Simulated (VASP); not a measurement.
**CsCl (strained zincblende): one r²SCAN single-point calculation in two programs**

```
Cs Cl
1.0
     0.00000    3.86658    3.86658
     3.86658    0.00000    3.86658
     3.86658    3.86658    0.00000
Cs Cl
1 1
Direct
  0.00000 0.00000 0.00000
  0.25000 0.25000 0.25000
```

The two codes use different PAW datasets and cutoffs. VASP's cell holds 16 valence electrons and the unnamed code's 16. The unnamed code's stress includes a Pulay correction; VASP's doesn't.

Cutoffs: 520 eV in VASP, 500 eV in the unnamed code. k meshes: 6×6×6 and 6×6×6.

```json
{"": "gap between bands v and c", "VASP": "4.96 eV", "unnamed code": "4.96 eV"}
{"": "least direct gap", "VASP": "5.21 eV", "unnamed code": "5.22 eV"}
{"": "pressure", "VASP": "0.2 GPa", "unnamed code": "0.2 GPa"}
```

Band v is the last that the valence electrons fill when counted band by band, and c is the next. Levels in eV from the top of v, the unnamed code:

```tsv
point	v−1	v	c	c+1
Γ	-0.25	-0.25	4.96	8.44
X	0.00	0.00	6.56	6.81
K	-0.05	-0.04	6.54	7.00
L	-0.15	-0.15	6.70	7.44
W	-0.10	0.00	6.57	6.88
```

VASP:

```tsv
point	v−1	v	c	c+1
Γ	-0.25	-0.25	4.96	8.45
X	0.00	0.00	6.56	6.81
K	-0.05	-0.04	6.53	7.00
L	-0.15	-0.15	6.70	7.45
W	-0.10	0.00	6.57	6.88
```

Run time: the r2SCAN single point behind this (2 atoms in its input) took 2.1 min of wall time on one MPI rank of Intel Xeon Platinum 8488C. Launch command: `mpirun -np 1 vasp_std`. The host was shared, so the time is rough.
